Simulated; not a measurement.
**TaSe2: stable or not**

The structure comes from a generated guess, relaxed at this level; another structure or a mixture of phases may lie lower.

Theory: DFT PBE, scalar-relativistic, plane waves, PAW. The final run on the 3-atom cell used 420 eV, a Γ-centred 18×18×1 mesh, 0.10 eV smearing and no spin polarisation.

This is a two-dimensional sheet: the third axis spans vacuum and isn't periodic.

```cif
data_structure
_symmetry_space_group_name_H-M 'P 1'
_symmetry_Int_Tables_number 1
_cell_length_a 3.4717
_cell_length_b 3.4717
_cell_length_c 30.3362
_cell_angle_alpha 90.000
_cell_angle_beta 90.000
_cell_angle_gamma 120.000
_cell_volume 316.65
loop_
_atom_site_label
_atom_site_type_symbol
_atom_site_fract_x
_atom_site_fract_y
_atom_site_fract_z
_atom_site_occupancy
Ta1 Ta 0.66667 0.33333 0.30060 1
Se1 Se 0.33333 0.66667 0.35584 1
Se2 Se 0.33333 0.66667 0.24537 1
```

Energies over the elements count from the elements' standard structures at the same level, with no fitted energy shifts.

Question: These tests were run: energy against the elements; phonons at Γ. What do they show?

Answer:

| test | result |
| --- | --- |
| energy against the elements | −0.82 eV/atom |
| phonons at Γ | lowest optical mode 128 cm⁻¹ |

It fails none of these tests. Other phases of the system weren't compared here, so this isn't yet thermodynamic stability. Phonons away from Γ weren't computed.

Spin–orbit coupling, which can matter for Ta, is left out. An odd number of electrons in the primitive cell allows no gap without spin; a larger cell or a magnetic state could open one. The cell is a metal run without spin; a magnetic state may lie lower. The reference form of Se is held partly by dispersion forces, which this level lacks. The run for the phonons used an 18×18×1 k mesh and Fermi–Dirac smearing of 0.15 eV.

Wall-clock times, where recorded: PBE single point (3 runs, 3 atoms), 5.5 to 28 s each; PBE cell relaxation (3 atoms), 85 s; PBE phonon run, 15 min. They ran on one thread of Arm Neoverse V2. Launch command: `dft run input.yaml --threads 1 --pin off --max-ram 3072MiB --backend cpu --events-out ev --progress --plain --runs-dir out`. This isn't a like-for-like benchmark. The hosts were shared, so the times are rough. The program was a development build.
